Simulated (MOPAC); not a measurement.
Settings test, MOPAC on HgBr$_{2}$

Simulated with MOPAC 23.2.5. This is a test of settings. The cell was built from a prototype and was relaxed with r2SCAN+rVV10 in plane waves (unnamed code). Not every such cell is a known phase. All runs are without spin polarisation.

The symmetry is R3m (No. 160, trigonal); conventional cell a = 3.877 Å, c = 19.902 Å, 28.78 Å³ an atom. Hg is surrounded by 6 Br at 2.85 Å; Br is surrounded by 3 Hg at 2.85 Å.

The base run uses PM7 on a cluster of 81 atoms.

```
PM7 1SCF GRADIENTS AUX(PRECISION=6) THREADS=1
crystal as a cluster of 3x3x1 conventional cells

Hg 1.938270 1 1.119061 1 -13.267946 1
Br 1.938270 1 1.119061 1 -4.870645 1
Br 1.938270 1 1.119061 1 -8.397999 1
Hg -0.000000 1 4.476244 1 -13.267946 1
Br 0.000000 1 4.476244 1 -4.870645 1
Br -0.000000 1 4.476244 1 -8.397999 1
Hg -0.000000 1 2.238122 1 -6.633799 1
Br 0.000000 1 2.238122 1 -18.138941 1
Br -0.000000 1 2.238122 1 -1.763852 1
Hg 0.000000 1 0.000000 1 -19.902094 1
Br 0.000000 1 0.000000 1 -11.504793 1
Br -0.000000 1 0.000000 1 -15.032147 1
Hg -1.938270 1 7.833426 1 -13.267946 1
Br -1.938270 1 7.833426 1 -4.870645 1
Br -1.938270 1 7.833426 1 -8.397999 1
Hg -1.938270 1 5.595305 1 -6.633799 1
Br -1.938270 1 5.595305 1 -18.138941 1
Br -1.938270 1 5.595305 1 -1.763852 1
Hg -1.938270 1 3.357183 1 -19.902094 1
Br -1.938270 1 3.357183 1 -11.504793 1
Br -1.938270 1 3.357183 1 -15.032147 1
Hg -3.876541 1 8.952487 1 -6.633799 1
[... 46 lines left out ...]
Br 5.814811 1 7.833426 1 -8.397999 1
Hg 5.814811 1 5.595305 1 -6.633799 1
Br 5.814811 1 5.595305 1 -18.138941 1
Br 5.814811 1 5.595305 1 -1.763852 1
Hg 5.814811 1 3.357183 1 -19.902094 1
Br 5.814811 1 3.357183 1 -11.504793 1
Br 5.814811 1 3.357183 1 -15.032147 1
Hg 3.876541 1 8.952487 1 -6.633799 1
Br 3.876541 1 8.952487 1 -18.138941 1
Br 3.876541 1 8.952487 1 -1.763852 1
Hg 3.876541 1 6.714365 1 -19.902094 1
Br 3.876541 1 6.714365 1 -11.504793 1
Br 3.876541 1 6.714365 1 -15.032147 1
Tv -5.814811 1 10.071548 1 0.000000 1
Tv 11.629622 1 0.000000 1 0.000000 1
Tv 0.000000 1 0.000000 1 -19.902443 1
```

Command: `mopac run.mop`. It took 9.2 s on 1 thread of Arm Neoverse V2, on a shared host, peak memory 0.097 GiB.

It converged with a gap of 7.17 eV. MOPAC's gap is a Hartree-Fock orbital gap, usually far wider than a measured one, and its energy is the heat of formation.

Each further run moved one setting: method (Hamiltonian); CUTOFP (reach of the lattice sums in Å); SCFCRT (SCF criterion); cluster (size of the cluster in conventional cells). Changes are from the base run, which isn't itself converged in every setting; energies of another Hamiltonian, functional, basis or charge aren't compared.

```tsv
setting	how it ended	gap change (eV)	energy change (meV/atom)	time (s)
method = PM6-ORG	refused	–	–	0.04
method = RM1	refused	–	–	0.04
CUTOFP = 10	converged	0.07	-10.8	5.1
CUTOFP = 40	converged	0.00	0.6	11
SCFCRT = 1e-2 (poor on purpose)	converged	0.01	0.1	7.5
cluster = 1x1x1 (poor on purpose)	refused	–	–	0.04
```

With method = PM6-ORG nothing was computed: the Hamiltonian has no parameters for an element here. With method = RM1 nothing was computed: the Hamiltonian has no parameters for an element here. CUTOFP = 40 changes nothing that matters here. SCFCRT = 1e-2 changes nothing that matters here. With cluster = 1x1x1 nothing was computed: the program stopped at its input check.

The end of the log, shortened, for method = PM6-ORG:

```
    T2 =    11.6296220      0.0000000      0.0000000
    T3 =     0.0000000      0.0000000    -19.9024430
          CARTESIAN COORDINATES
    NO.       ATOM           X           Y           Z
          DATA ARE NOT AVAILABLE FOR ELEMENT NO. 80
          Parameters for some elements are missing
           Empirical Formula: Hg27 Br54  =    81 atoms
 *     Error and normal termination messages reported in this calculation     *
 * Parameters for some elements are missing                                   *
 * JOB ENDED NORMALLY                                                         *
 TOTAL JOB TIME:             0.00 SECONDS
 == MOPAC DONE ==
```

No spin-orbit coupling is included; it can move band edges with weight on the heavy atoms by tenths of an eV.
